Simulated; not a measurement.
## Levels of theory for In2SbAs (ordering on wurtzite)

All numbers come from a PAW code. The calculation is non-magnetic, and the structure need not be a phase that has been made.

The cell is In2SbAs as one 8-atom ordering (P3m1) on the wurtzite lattice; cell and atoms were relaxed with r2SCAN. It is trigonal, P3m1 (No. 156); conventional cell a = 4.470 Å, c = 14.716 Å, 31.84 Å³ an atom. As is surrounded by 4 In at 2.66–2.71 Å; Sb is surrounded by 4 In at 2.79–2.83 Å; As is surrounded by 4 In at 2.65–2.71 Å; Sb is surrounded by 4 In at 2.79–2.85 Å; In is surrounded by 4 As at 2.66–2.71 Å; In is surrounded by 4 Sb at 2.79–2.83 Å; In is surrounded by 1 As at 2.65 Å and 3 Sb at 2.79 Å; In is surrounded by 3 As at 2.71 Å and 1 Sb at 2.85 Å.

```cif
data_structure
_symmetry_space_group_name_H-M 'P3m1'
_symmetry_Int_Tables_number 156
_cell_length_a 4.4704
_cell_length_b 4.4704
_cell_length_c 14.7164
_cell_angle_alpha 90.000
_cell_angle_beta 90.000
_cell_angle_gamma 120.000
_cell_volume 254.70
loop_
_atom_site_label
_atom_site_type_symbol
_atom_site_symmetry_multiplicity
_atom_site_Wyckoff_symbol
_atom_site_fract_x
_atom_site_fract_y
_atom_site_fract_z
_atom_site_occupancy
As1 As 1 c 0.66667 0.33333 0.99350 1
Sb1 Sb 1 c 0.66667 0.33333 0.50547 1
As2 As 1 b 0.33333 0.66667 0.75723 1
Sb2 Sb 1 b 0.33333 0.66667 0.24217 1
In1 In 1 c 0.66667 0.33333 0.81250 1
In2 In 1 c 0.66667 0.33333 0.31337 1
In3 In 1 b 0.33333 0.66667 0.57704 1
In4 In 1 b 0.33333 0.66667 0.04872 1
```

Relaxed lattice by functional, symmetry kept:
```json
{"functional": "PBE", "k mesh": "6×6×2", "a (Å)": "4.532", "c (Å)": "14.858", "volume (Å³/atom)": "33.03"}
{"functional": "r2SCAN", "k mesh": "6×6×2", "a (Å)": "4.470", "c (Å)": "14.716", "volume (Å³/atom)": "31.84"}
```

On this one geometry the levels give:
```json
{"level": "PBE", "k mesh": "6×6×2", "gap (eV)": "none (overlap 0.03)", "kind": "–", "edges": "–", "least direct gap (eV)": "–"}
{"level": "PBE+SOC", "k mesh": "6×6×2", "gap (eV)": "0.01", "kind": "indirect", "edges": "A → Γ", "least direct gap (eV)": "0.04"}
{"level": "r2SCAN", "k mesh": "6×6×2", "gap (eV)": "0", "kind": "–", "edges": "–", "least direct gap (eV)": "–"}
```
All runs use a smearing of 0.02 eV.
Wave cutoffs: 420 eV, 500 eV (r2SCAN).

With r2SCAN the gap closes, the bands meeting at Γ. PBE+SOC gives an indirect gap of 0.01 eV, from A to Γ; the least direct gap is 0.04 eV at Γ. (This is within a few times the smearing of 0.02 eV, so the filling near the edges can be smeared.) With so small a gap spin-orbit coupling can invert the bands, which the size of the gap doesn't show: the edges may have crossed and parted again.

Direct and least gap lie within 0.04 eV at some levels, so the kind of gap isn't settled.

Only the levels marked +SOC include spin-orbit coupling.

Time and hardware: 5 timed runs behind this (inputs of 8 atoms) needed 15 to 82 s of wall time each (median 30 s), on 4 threads of Arm Neoverse V2. For example: r2SCAN single point, 15 s; PBE band structure, 22 s; PBE relaxation, 30 s; r2SCAN relaxation, 65 s. Launch command: `dft run input.yaml --threads 4 --pin off --max-ram 6451MiB --backend cpu --events-out ev --progress --plain --runs-dir out`. This isn't a like-for-like benchmark. The hosts were shared, so the times are rough. The program was a development build.
